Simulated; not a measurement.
# LaN: the cell at several levels of theory

The task here is to estimate one member of a computed series from the others.

Program: an electronic-structure code. PAW datasets, plane waves, zero pressure. All values are calculated for a non-magnetic cell, which may be hypothetical.

### The cell

This is the cell as the run starts from it, not yet at rest; its lengths are not the crystal's.

It is cubic, F-43m (No. 216); conventional cell a = 6.017 Å, 27.23 Å³ an atom. La has 4 N at 2.61 Å; N has 4 La at 2.61 Å.

Structure file:

```cif
data_structure
_symmetry_space_group_name_H-M 'F-43m'
_symmetry_Int_Tables_number 216
_cell_length_a 6.0169
_cell_length_b 6.0169
_cell_length_c 6.0169
_cell_angle_alpha 90.000
_cell_angle_beta 90.000
_cell_angle_gamma 90.000
_cell_volume 217.83
loop_
_atom_site_label
_atom_site_type_symbol
_atom_site_symmetry_multiplicity
_atom_site_Wyckoff_symbol
_atom_site_fract_x
_atom_site_fract_y
_atom_site_fract_z
_atom_site_occupancy
La1 La 4 a 0.00000 0.00000 0.00000 1
N1 N 4 d 0.25000 0.25000 0.75000 1
```

The first run:

input.yaml

```yaml
crystal:
  lattice:
    - [0.0, 3.0084567827, 3.0084567827]
    - [3.0084567827, 0.0, 3.0084567827]
    - [3.0084567827, 3.0084567827, 0.0]
  atoms:
    - { symbol: La, position: [0.0, 0.0, 0.0] }
    - { symbol: "N", position: [0.25, 0.25, 0.25] }
kpoints:
  mp_grid: { grid: [6, 6, 6] }
hamiltonian:
  xc: pbe
scf:
  occupations: { method: fermi_dirac, width: 0.02 }
relax:
  f_tol: 0.005
  cell: {}
output:
  write_density: true
  write_potential: true
  elf: true
  volumetric_format: npy
```

On the command line:

```
$ dft run input.yaml --threads 2 --pin off --max-ram 2211MiB --backend cpu --events-out ev --progress --plain --runs-dir out
```

Steps of the session up to this table: Relaxing with PBE; Relaxation with r2SCAN; Relaxing with PBEsol; Relaxation with LDA; Relaxing with HSE06.

One table of the session follows, with a row left open; its other results are not shown here.

| level | a (Å) | volume (Å³/atom) |
| --- | --- | --- |
| PBE | 5.613 | 22.104 |
| r2SCAN | 5.605 | 22.008 |
| PBEsol | 5.547 | 21.329 |
| LDA | 5.505 | 20.856 |
| HSE06 | ? | ? |

**Question.** Estimate the row for HSE06.

The run gave: a (Å): 5.592; volume (Å³/atom): 21.858. In the column «a (Å)» it lies between PBEsol (5.547) and r2SCAN (5.605).

The first relaxation changed the volume by -18.8 % from the start. The volume runs from LDA (least) to PBE (most), a spread of 6.0 %, or 2.0 % in length if all axes shared it alike. The meshes differ: PBE 6×6×6, r2SCAN 8×8×8, PBEsol 8×8×8, LDA 8×8×8, HSE06 6×6×6.

Wall times with 2 atoms in the input: PBE relaxation, 5.8 s; PBEsol relaxation, 6.7 s; LDA relaxation, 7.1 s; r2SCAN relaxation, 8.4 s; HSE06 relaxation, 1.7 min. They ran on 2 threads of Arm Neoverse V1. Each time covers all that its run computed. The hosts were shared, so the times are rough. The program was a development build.
